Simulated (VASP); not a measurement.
B9H2N9, 20 atoms in the cell. The cell holds a slab with vacuum, 20 atoms: a = 7.530 Å, b = 7.530 Å, c = 12.000 Å, α = 90.00°, β = 90.00°, γ = 120.00°. The cell was built by a generator and needn't be a form met in nature.

| Item | Value |
| --- | --- |
| Program | VASP 6.6.1 |
| Task | single point |
| Functional | PBE |
| Dispersion | D3(BJ) |
| Potentials or basis | VASP PAW PBE potentials, release 64 (B, N, H) |
| Cutoff | 520 eV |
| k mesh | 2 × 2 × 1 |
| Occupations | gaussian, width 0.05 eV |
| Spin | no spin polarisation |
| Dipole correction | no |
| Further INCAR settings | LREAL = Auto; ALGO = Fast; EDIFF = 1e-06; NBANDS = 53 |

Potentials or basis: VASP PAW PBE potentials, release 64 (B, N, H).

Run with:

```bash
$ cat potpaw_PBE.64/B/POTCAR potpaw_PBE.64/N/POTCAR potpaw_PBE.64/H/POTCAR > POTCAR
$ mpirun -np 1 vasp_std > vasp.out
```

Hardware: 1 thread of Intel(R) Xeon(R) 6975P-C (Granite Rapids), with other jobs on the host.

How long does it take, and how much memory?

Wall time 2.7 min on 1 thread of Intel(R) Xeon(R) 6975P-C (Granite Rapids), on a shared host, peak memory 0.61 GiB. Counts: scf iterations 21, k points 4.
